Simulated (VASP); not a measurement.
# CuO (P6_3mc) in VASP: elastic constants with r2SCAN

Aim: the elastic constants of CuO with r2SCAN.

All numbers are computed with VASP 6.6.1; they aren't measurements. Logs are shortened: lines on timing, memory, paths and dates and some standing lists are left out, and cuts for length are marked.

### 1 The structure

Symmetry: P6_3mc, No. 186, hexagonal system. The conventional cell has a = 3.288 Å, b = 3.288 Å, c = 5.385 Å, α = 90.00°, β = 90.00°, γ = 120.00°. Cu (site symmetry 3m) has 4 O at 2.01 to 2.02 Å as nearest neighbours. O (site symmetry 3m) has 4 Cu at 2.01 to 2.02 Å as nearest neighbours.

Measurements of this composition are mostly on another form, of space group No. 15.

### 2 Elastic constants, r2SCAN

Input file POSCAR:

```
CuO
1.0
    3.2880244300      0.0000000000      0.0000000000
   -1.6440122100      2.8475126800      0.0000000000
    0.0000000000      0.0000000000      5.3850248600
Cu O
2 2
Direct
    0.6666666667      0.3333333333      0.0000000000
    0.3333333333      0.6666666667      0.5000000000
    0.6666666667      0.3333333333      0.6252000000
    0.3333333333      0.6666666667      0.1252000000
```

Input file INCAR.step1:

```
SYSTEM = CuO
PREC = Accurate
ENCUT = 600
EDIFF = 1E-8
ISMEAR = 0
SIGMA = 0.05
LREAL = .FALSE.
LASPH = .TRUE.
NELM = 80
ALGO = Normal
ISIF = 3
LWAVE = .FALSE.
LCHARG = .FALSE.
METAGGA = R2SCAN
LMIXTAU = .TRUE.
IBRION = 2
NSW = 40
EDIFFG = -0.002
```

Input file INCAR.step2:

```
SYSTEM = CuO
PREC = Accurate
ENCUT = 600
EDIFF = 1E-8
ISMEAR = 0
SIGMA = 0.05
LREAL = .FALSE.
LASPH = .TRUE.
NELM = 80
ALGO = Normal
ISIF = 3
LWAVE = .FALSE.
LCHARG = .FALSE.
METAGGA = R2SCAN
LMIXTAU = .TRUE.
IBRION = 6
NFREE = 2
POTIM = 0.015
NSW = 1
```

Input file KPOINTS:

```
Automatic mesh
0
G
  5 5 3
  0 0 0
```

Potentials or basis: VASP PAW PBE potentials, release 64 (Cu, O).

Launch:

```sh
> cat potpaw_PBE.64/Cu/POTCAR potpaw_PBE.64/O/POTCAR > POTCAR
> cp INCAR.step1 INCAR
> mpirun -np 1 vasp_std > vasp.out
> cp CONTCAR POSCAR
> cp INCAR.step2 INCAR
> mpirun -np 1 vasp_std > vasp.out
```

OUTCAR:

```text
SYSTEM = CuO
   PREC = Accurate
   ENCUT = 600
   EDIFF = 1E-8
   ISMEAR = 0
   LREAL = .FALSE.
   LASPH = .TRUE.
   NELM = 80
   ISIF = 3
   METAGGA = R2SCAN
   IBRION = 6
   NFREE = 2
   POTIM = 0.015
   NSW = 1

 ion  position               nearest neighbor table
   1  0.667  0.333  0.994-   3 1.92   4 1.94   4 1.94   4 1.94
   2  0.333  0.667  0.494-   4 1.92   3 1.94   3 1.94   3 1.94
   3  0.667  0.333  0.632-   1 1.92   2 1.94   2 1.94   2 1.94
   4  0.333  0.667  0.132-   2 1.92   1 1.94   1 1.94   1 1.94

  LATTYP: Found a hexagonal cell.
 ALAT       =     3.1163882500
 C/A-ratio  =     1.7013442401

  Lattice vectors:

 A1 = (   3.1163882500,  -0.0000000003,   0.0000000000)
 A2 = (  -1.5581941205,   2.6988713887,   0.0000000000)
 A3 = (   0.0000000000,   0.0000000000,   5.3020491989)

Analysis of symmetry for initial positions (statically):
=====================================================================
 Subroutine PRICEL returns:
 Original cell was already a primitive cell.

 Routine SETGRP: Setting up the symmetry group for a
 hexagonal supercell.

 Subroutine GETGRP returns: Found 12 space group operations
 (whereof  6 operations were pure point group operations)
 out of a pool of 24 trial point group operations.

The static configuration has the point symmetry C_3v.
 The point group associated with its full space group is C_6v.

Analysis of symmetry for dynamics (positions and initial velocities):
=====================================================================
 Subroutine PRICEL returns:
 Original cell was already a primitive cell.

 Routine SETGRP: Setting up the symmetry group for a
 hexagonal supercell.

 Subroutine GETGRP returns: Found 12 space group operations
 (whereof  6 operations were pure point group operations)
 out of a pool of 24 trial point group operations.

The dynamic configuration has the point symmetry C_3v.
 The point group associated with its full space group is C_6v.

[... 334 lines left out ...]
  ext. energy  EPLUGINS =         0.00000000
  ---------------------------------------------------
  free energy    TOTEN  =       -35.70469565 eV

  energy without entropy =      -35.69832253  energy(sigma->0) =      -35.70150909

 E-fermi :   4.1191     XC(G=0): -11.9477

 val. band max:        4.0899845260   @ k =   0.0000   0.4000   0.3333
 cond. band min:       4.1917389335   @ k =   0.2000   0.0000   0.0000
 fundamental gap:      0.1017544075
 Fermi energy:         4.1191467332

 k-point     1 :       0.0000    0.0000    0.0000
  band No.  band energies     occupation
      1     -16.0945      2.00000
      2     -15.4589      2.00000
      3      -2.3865      2.00000
      4      -1.2620      2.00000
      5      -0.9891      2.00000
      6      -0.9891      2.00000
[... 308 lines left out ...]
  FREE ENERGIE OF THE ION-ELECTRON SYSTEM (eV)
  ---------------------------------------------------
  free  energy   TOTEN  =       -35.7046956491 eV

  energy  without entropy=      -35.6983225350  energy(sigma->0) =      -35.70150909

 INTERNAL STRAIN TENSORS FROM STRAINED CELLS
 ============================================

 INTERNAL STRAIN TENSOR FOR ION    1 for displacements in x,y,z  (eV/Angst):
          X           Y           Z          XY          YZ          ZX
  --------------------------------------------------------------------------------
  x     0.00000    -0.00000     0.00000     3.20317     0.00000     4.79556
  y     3.21810    -3.25871    -0.00000    -0.00063     4.79696    -0.00020
  z     5.35404     5.37065    -9.28100    -0.00028    -0.00768    -0.00000

 INTERNAL STRAIN TENSORS FROM DISPLACED ATOMS
 ============================================

 INTERNAL STRAIN TENSOR FOR ION    1 for displacements in x,y,z  (eV/Angst):
          X           Y           Z          XY          YZ          ZX
  --------------------------------------------------------------------------------
  x     0.00000    -0.00000    -0.00000     2.95672     0.00000     4.86239
  y     2.95672    -2.95672     0.00000    -0.00000     4.86234     0.00000
  z     5.34883     5.34883    -9.37919     0.00000    -0.00000    -0.00000

 INTERNAL STRAIN TENSOR FOR ION    4 for displacements in x,y,z  (eV/Angst):
          X           Y           Z          XY          YZ          ZX
  --------------------------------------------------------------------------------
  x    -0.00000     0.00000     0.00000    -4.91678    -0.00000    -4.82324
  y    -4.91678     4.91678     0.00000     0.00000    -4.82318    -0.00000
  z    -5.32805    -5.32805     8.88267    -0.00000     0.00000     0.00000

 Eigenvectors and eigenvalues of the dynamical matrix
 ----------------------------------------------------

   1 f  =   15.093782 THz    94.837028 2PiTHz  503.474364 cm-1    62.422837 meV
             X         Y         Z           dx          dy          dz
      1.558194  0.899624  5.267687     0.000000    0.000000    0.092273
      0.000000  1.799248  2.616662     0.000000    0.000000   -0.092273
      1.558194  0.899624  3.349204     0.000000    0.000000   -0.701060
      0.000000  1.799248  0.698179    -0.000000   -0.000000    0.701060
[... 71 lines left out ...]
  12 f/i=    0.016196 THz     0.101765 2PiTHz    0.540253 cm-1     0.066983 meV
             X         Y         Z           dx          dy          dz
      1.558194  0.899624  5.267687    -0.000000   -0.000000   -0.632424
      0.000000  1.799248  2.616662    -0.000000   -0.000000   -0.632424
      1.558194  0.899624  3.349204    -0.000000   -0.000000   -0.316290
      0.000000  1.799248  0.698179    -0.000000   -0.000000   -0.316290

--------------------------------------------------------------------------------------------------------

 ELASTIC MODULI CONTR FROM IONIC RELAXATION (kBar)
 Direction    XX          YY          ZZ          XY          YZ          ZX
 --------------------------------------------------------------------------------
 XX        -614.2117     87.7090    450.2494     -0.0000     -0.0000     -0.0000
 YY          87.7090   -614.2117    450.2494     -0.0000     -0.0000      0.0000
 ZZ         450.2494    450.2494   -770.0798      0.0000      0.0000     -0.0000
 XY          -0.0000     -0.0000      0.0000   -350.9603      0.0000     -0.0000
 YZ           0.0000     -0.0000      0.0000      0.0000   -337.2833     -0.0000
 ZX          -0.0000      0.0000     -0.0000     -0.0000     -0.0000   -337.2905
 --------------------------------------------------------------------------------

 TOTAL ELASTIC MODULI (kBar)
 Direction    XX          YY          ZZ          XY          YZ          ZX
 --------------------------------------------------------------------------------
 XX        1619.2136   1420.1350   1377.6053      0.0000     -0.0000     -0.0000
 YY        1420.1350   1619.2136   1377.6053      0.0000     -0.0000      0.0000
 ZZ        1377.6053   1377.6053   2579.5878      0.0000      0.0000     -0.0000
 XY           0.0000      0.0000      0.0000     99.5393      0.0000     -0.0000
 YZ           0.0000     -0.0000      0.0000      0.0000     86.1280      0.0000
 ZX          -0.0000      0.0000     -0.0000     -0.0000      0.0000     86.1284
 --------------------------------------------------------------------------------
```

OSZICAR.step1:

```text
N       E                     dE             d eps       ncg     rms          rms(c)
DAV:   1     0.315780461023E+03    0.31578E+03   -0.18574E+04   420   0.273E+03
DAV:   2     0.629898043401E+01   -0.30948E+03   -0.29803E+03   435   0.462E+02
DAV:   3    -0.470766426951E+02   -0.53376E+02   -0.50423E+02   578   0.209E+02
[... 260 lines left out ...]
DAV:   7    -0.357197536327E+02    0.25513E-06   -0.54427E-08   428   0.257E-03    0.385E-04
DAV:   8    -0.357197538559E+02   -0.22315E-06   -0.18595E-08   268   0.133E-03    0.119E-04
DAV:   9    -0.357197538290E+02    0.26931E-07   -0.22773E-09   210   0.662E-04    0.621E-05
DAV:  10    -0.357197538573E+02   -0.28325E-07   -0.11039E-09   210   0.381E-04    0.140E-05
DAV:  11    -0.357197538481E+02    0.91513E-08   -0.83755E-10   210   0.401E-04
  16 F= -.35719754E+02 E0= -.35716552E+02  d E =0.514715E-07
```

Run time: 28 min. Hardware: 1 thread of Intel Xeon 6975P-C (Granite Rapids), shared host; peak memory 0.25 GiB.

What came out:

| Item | Value |
| --- | --- |
| Relaxed volume | 11.15 Å³/atom |
| Relaxed cell | a = 3.116 Å, b = 3.116 Å, c = 5.302 Å, α = 90.00°, β = 90.00°, γ = 120.00° |
| Space group after relaxing (to 0.05 Å) | P6_3mc (No. 186) |
| Voigt bulk modulus | 157 GPa |
| Highest phonon frequency at Γ, LO-TO splitting left out | 503 cm⁻¹ |

Step by step:
| step | energy change (eV) | largest force (eV/Å) | pressure (GPa) | volume (Å³) |
| --- | --- | --- | --- | --- |
| 1 | 0.0000 | 0.0550 | -14.08 | 50.42 |
| 2 | -0.2286 | 0.1127 | 8.11 | 42.76 |
| 3 | -0.2775 | 0.0969 | -0.02 | 44.78 |
| 4 | -0.2774 | 0.0977 | 0.36 | 44.67 |
| 5 | -0.2805 | 0.0747 | 0.38 | 44.65 |
| 6 | -0.2858 | 0.0398 | 0.39 | 44.57 |
| 7 | -0.2840 | 0.0369 | 0.27 | 44.39 |
| 8 | -0.2873 | 0.0348 | 0.37 | 44.51 |
| 9 | -0.2874 | 0.0235 | 0.34 | 44.49 |
| 10 | -0.2874 | 0.0278 | 0.35 | 44.50 |
| 11 | -0.2869 | 0.0497 | -0.76 | 44.81 |
| 12 | -0.2877 | 0.0003 | -0.06 | 44.61 |
| 13 | -0.2877 | 0.0023 | -0.03 | 44.60 |
| 14 | -0.2877 | 0.0060 | 0.06 | 44.58 |
| 15 | -0.2877 | 0.0006 | -0.01 | 44.60 |
| 16 | -0.2877 | 0.0010 | 0.00 | 44.59 |

Final structure:
```
CELL_PARAMETERS angstrom
3.11639 0.00000 0.00000
-1.55819 2.69887 0.00000
0.00000 0.00000 5.30205
ATOMIC_POSITIONS crystal
Cu 0.66667 0.33333 0.99352
Cu 0.33333 0.66667 0.49352
O 0.66667 0.33333 0.63168
O 0.33333 0.66667 0.13168
```

Phonon frequencies in cm⁻¹ (negative: imaginary):
| q point | frequencies |
| --- | --- |
| (0.000, 0.000, 0.000) | -1 -1 -1 64 64 248 326 326 328 328 407 503 |

Elastic tensor in Voigt notation (GPa, in the Cartesian axes of the cell as first typed):
```
162 142 138   0   0   0
142 162 138   0   0   0
138 138 258   0   0   0
  0   0   0   9   0   0
  0   0   0   0   9   0
  0   0   0   0   0  10
```

Clamped-ion elastic tensor (GPa):
```
223 133  93   0   0   0
133 223  93   0   0   0
 93  93 335   0   0   0
  0   0   0  42   0   0
  0   0   0   0  42   0
  0   0   0   0   0  45
```

Caveat: the k mesh is coarse (spacing up to 0.44 Å⁻¹), so the values aren't converged; the PAW data sets were made with another functional, which shifts forces and pressure a little; the run has no spin polarisation.
